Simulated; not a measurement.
## LaSe (rocksalt structure)

**The experiment.** The Crystallography Open Database holds a cell as deposited of cubic LaSe (space group Fm-3m), temperature not stated (1969): a = 6.044 Å, 27.60 Å³/atom.

Computed with an electronic-structure code (plane waves, PAW, 420 eV cutoff): PBEsol, scalar-relativistic, no spin polarisation, 10×10×10 k-mesh, Gaussian smearing of 0.05 eV. The datasets are the program's generated set soft_2.

```yaml
crystal:
  lattice:
    - [0.00000, 3.00976, 3.00976]
    - [3.00976, 0.00000, 3.00976]
    - [3.00976, 3.00976, 0.00000]
  atoms:
    - { symbol: La, position: [0.50000, 0.50000, 0.50000] }
    - { symbol: Se, position: [0.00000, 0.00000, 0.00000] }
```

The start was a prototype's sites filled with these elements; the Crystallography Open Database holds the compound in this structure.

The cell above was scaled in volume, its shape and atoms being fixed by the lattice's symmetry. Energies are counted from the cell above.

```csv
V (Å³/atom),ΔE (meV/atom),P from the stress (GPa)
26.174,11.35,3.46
26.719,2.73,1.64
27.264,0.00,0.00
27.810,2.53,-1.46
28.355,9.78,-2.77
```

Task: Do the energies and the pressures agree? Compare −ΔE/ΔV between neighbouring points (1 meV/Å³ = 0.1602 GPa) with the mean of their pressures.

Result: 
```csv
interval (Å³/atom),−ΔE/ΔV (GPa),mean P (GPa)
26.17 to 26.72,2.5,2.5
26.72 to 27.26,0.8,0.8
27.26 to 27.81,-0.7,-0.7
27.81 to 28.36,-2.1,-2.1
```
They differ by 0.02 GPa at most.

Task: What do the two routes give for V0, B0 and B0′?

Result: A third-order Birch–Murnaghan fit of the energies: V0 = 27.26 Å³/atom, B0 = 77 GPa, B0′ = 4.5. A polynomial of P in ln V, with B = −dP/d ln V at P = 0: V0 = 27.26 Å³/atom, B0 = 77 GPa, B0′ = 4.6.

B0·V0 = 77.3 GPa × 27.26 Å³ = 13.15 eV/atom sets the scale: near the minimum ΔE ≈ ½ B0 V0 x², with x = V/V0 − 1, and a pressure of 0.8 GPa squeezes the volume by about 1 %. At the ends of the curve: x = −4.0 % predicts 10.5 meV/atom and the run gives 11.4; x = +4.0 % predicts 10.5 meV/atom and the run gives 9.8. The lopsidedness is anharmonic: atoms resist being pushed together more than being pulled apart.

**Comparison.** The computed cell (6.020 Å, 27.26 Å³/atom) differs from the database's by −1.2 % in volume, about −0.4 % in length. PBEsol was built to cure PBE's overestimate of volumes, and the static lattice lacks thermal expansion.

For elements this heavy, spin–orbit coupling would shift levels and gaps; it isn't included here. The cell is a metal with an odd number of electrons, and spin polarisation wasn't tried.

Run times: 5 of the runs behind this (PBEsol single point; inputs of 2 atoms) took 1.5 to 5.3 s of wall time each (median 1.6 s), on 4 threads of Arm Neoverse N1. Launch command: `dft run input.yaml --threads 4 --pin off --max-ram 4096MiB --backend cpu --events-out ev --progress --plain --runs-dir out`. The hosts were shared, and the program was a development build.
